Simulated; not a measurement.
These are results of an electronic-structure code, DFT PBE, scalar-relativistic, plane waves, PAW, and for the lanthanide a 4f-in-core norm-conserving potential, not measurements. All cells share a 690 eV cutoff and Γ-centred k meshes spaced at most about 0.3 Å⁻¹ (about 0.25 or finer for metals, 2π included). No spin polarisation in the final relaxations.

Temperature and zero-point effects are left out.

Compare these two cells of SmAl2Se, each relaxed at this level.

A.

```xyz
4
Lattice="3.6818 0.0000 0.0000 0.0000 3.6818 0.0000 0.0000 0.0000 6.3887" Properties=species:S:1:pos:R:3 pbc="T T T"
Sm    0.0000    0.0000    3.1944
Al    1.8409    1.8409    1.3428
Al    1.8409    1.8409    5.0459
Se    0.0000    0.0000    0.0000
```

B.

```xyz
4
Lattice="-2.9386 2.9386 2.7941 2.9386 -2.9386 2.7941 2.9386 2.9386 -2.7941" Properties=species:S:1:pos:R:3 pbc="T T T"
Sm    0.0000    0.0000    0.0000
Al    0.0000    2.9386    1.3970
Al    2.9386    0.0000    1.3970
Se    0.0000    0.0000    2.7941
```

**Question.** Which would you expect to be lower, and how large is the difference?

**Answer.** A is lower, by 122 meV/atom. A has space group P4/mmm (No. 123), 21.7 Å³/atom and no gap on its mesh; B has space group I4/mmm (No. 139), 24.1 Å³/atom and no gap. Counting Al or Sm atoms around Se (for each partner element, those within 1.25 times its shortest distance or 1.15 times the sum of covalent radii, where it is the nearest in units of that sum or under 1.3; a plus sign parts groups by distance over the sum of covalent radii), A has Se 2+8 and B has Se 2. The denser one is the lower, and pressure would at first widen the difference. Both come from invented guesses.

In P4/mmm, I4/mmm an odd number of valence electrons (the lanthanide is held trivalent, its 4f shell in the core) allows no gap without spin; another valence of the lanthanide, a larger cell or a magnetic state could open one. A magnetic state wasn't ruled out in cells without spin, among them I4/mmm. Cells relaxed within their symmetry can be saddle points.

The lanthanide is trivalent by construction, without f bands, f moments or other valences.

Time and hardware: of two of the runs behind this (PBE cell relaxation; inputs of 4 atoms), the shorter took 2.1 min of wall time and the longer 3.1 min, on one thread of Arm Neoverse V2. Launch command: `dft run input.yaml --threads 1 --pin off --max-ram 2560MiB --backend cpu --events-out ev --progress --plain --runs-dir out`. The hosts were shared, and the program was a development build.
